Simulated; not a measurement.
# Relaxing strontium (simple cubic)

The calculation used an electronic-structure code, DFT, PBEsol, plane waves (420 eV) with PAW, scalar-relativistic. (PAW data from PBE, frozen cores regenerated.)

k-point mesh 8×8×8, Fermi-Dirac smearing 0.1 eV, no spin polarisation. Cell and atoms relax.

Starting structure:

```yaml
crystal:
  lattice:
    - [3.9327266275, 0.0, 0.0]
    - [0.0, 3.9327266275, 0.0]
    - [0.0, 0.0, 3.9327266275]
  atoms:
    - { symbol: Sr, position: [0.0, 0.0, 0.0] }
hamiltonian:
  xc: pbesol
  pseudopotentials:
    kind: paw
    paw:
      Sr: "pseudopotentials/Sr.paw"
basis:
  ecutwfc: 420
  fft_grid_basis: typed
kpoints:
  mp_grid: { grid: [8, 8, 8], shift: [0, 0, 0] }
magnetization:
  spin_polarized: false
scf:
  occupations: { method: fermi_dirac, width: 0.1 }
relax:
  max_steps: 60
  f_tol: 0.01
  cell: {}
output:
  write_density: true
  write_potential: true
  elf: true
  volumetric_format: npy
```

**Question.** What cell does the relaxation end in?

**Answer.** Pm-3m with a = 3.775 Å; 53.82 Å³ per atom against 60.82 at the start (-11.5 %).

**Question.** How much energy does the relaxation gain?

**Answer.** 16.7 meV per atom.

Path of the relaxation (the plane waves are chosen anew near the end, which can shift the energy a little):

```csv
step,E − E(final) (meV/atom),V (Å³/atom),P (GPa),max force (eV/Å)
0,16.72,60.825,-0.76,0.000
1,10.24,59.314,-0.61,0.000
2,-0.07,53.816,0.04,0.000
3,0.00,53.816,0.04,0.000
```

The PBEsol relaxation behind this took 3.4 s on 2 threads of Arm Neoverse V1. The host was shared, so the time is rough. The program was a development build.
